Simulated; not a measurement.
This guess for SrZr5O is about to be relaxed.

```cif
data_structure
_symmetry_space_group_name_H-M 'P 1'
_symmetry_Int_Tables_number 1
_cell_length_a 5.4659
_cell_length_b 5.4659
_cell_length_c 5.0601
_cell_angle_alpha 90.000
_cell_angle_beta 90.000
_cell_angle_gamma 98.664
_cell_volume 149.45
loop_
_atom_site_label
_atom_site_type_symbol
_atom_site_fract_x
_atom_site_fract_y
_atom_site_fract_z
_atom_site_occupancy
Sr1 Sr 0.50000 0.50000 0.00000 1
Zr1 Zr 0.23411 0.76589 0.73169 1
Zr2 Zr 0.76589 0.23411 0.73169 1
Zr3 Zr 0.23411 0.76589 0.26831 1
Zr4 Zr 0.76589 0.23411 0.26831 1
Zr5 Zr 0.50000 0.50000 0.50000 1
O1 O 0.00000 0.00000 0.00000 1
```

Computed with DFT PBE, scalar-relativistic, plane waves, PAW. Cutoff 420 eV, Gaussian smearing, Γ-centred meshes. Cell and atoms relax first on a coarse mesh, the cell is then made exact in the group found at 0.06 to 0.08 Å, and last on a converged mesh; the steps can't lower the symmetry of their start. No spin polarisation.

A guess keeps its type if space group and coordination stay and the shape of the cell changes little (axis ratios within about 15 %, angles within 6°); the volume may change.

Question: Does this structure survive the relaxation?

Answer: It doesn't keep its type. The symmetry stays Cmmm (No. 65). The volume per atom grows by 3.0 %, from 21.4 to 22.0 Å³. The shortest distance goes from 2.34 Å (Zr–Zr) to 2.27 Å (Zr–O). Counting neighbours within 15 % of an atom's shortest distance, the start has O 4, Sr 6, Zr 4/6 and the end O 6, Sr 2, Zr 1/14. In detail, at the end around Sr lie 2 O at 2.56 Å and 14 Zr at 3.31–3.53 Å; Zr on a site of symmetry m is surrounded by 1 O at 2.27 Å, 4 Zr at 2.94–3.16 Å, 4 Zr at 3.35–3.46 Å and 3 Sr at 3.42–3.53 Å; O has 4 Zr at 2.27 Å and 2 Sr at 2.56 Å; 1 more site not described.

```cif
data_structure
_symmetry_space_group_name_H-M 'P 1'
_symmetry_Int_Tables_number 1
_cell_length_a 5.2177
_cell_length_b 5.2177
_cell_length_c 6.6122
_cell_angle_alpha 90.000
_cell_angle_beta 90.000
_cell_angle_gamma 121.267
_cell_volume 153.87
loop_
_atom_site_label
_atom_site_type_symbol
_atom_site_fract_x
_atom_site_fract_y
_atom_site_fract_z
_atom_site_occupancy
Sr1 Sr 0.50000 0.50000 0.00000 1
Zr1 Zr 0.16144 0.83856 0.73912 1
Zr2 Zr 0.83856 0.16144 0.73912 1
Zr3 Zr 0.16144 0.83856 0.26088 1
Zr4 Zr 0.83856 0.16144 0.26088 1
Zr5 Zr 0.50000 0.50000 0.50000 1
O1 O 0.00000 0.00000 0.00000 1
```

The last run used an 8×8×6 mesh (in the run's order of axes) for its 7-atom cell and Gaussian smearing of 0.10 eV. A structure relaxed within its symmetry needn't be a true minimum. Another cell of the same search, in P4/nmm, lies 122 meV/atom lower, so this cell isn't the stable form at this level.

In counts of neighbours, a slash parts the counts of unlike sites.

Wall-clock times, where recorded: PBE single point (7 atoms), 61 s; PBE cell relaxation (3 runs, 7 to 14 atoms), 2.3 to 21 min each. They ran on one thread of Intel Xeon at 2.5 GHz (Skylake/Cascade Lake). Launch command: `dft run input.yaml --threads 1 --pin off --max-ram 2560MiB --backend cpu --events-out ev --progress --plain --runs-dir out`. The times give a sense of scale, and aren't a controlled comparison. The hosts were shared, so the times are rough. The program was a development build.
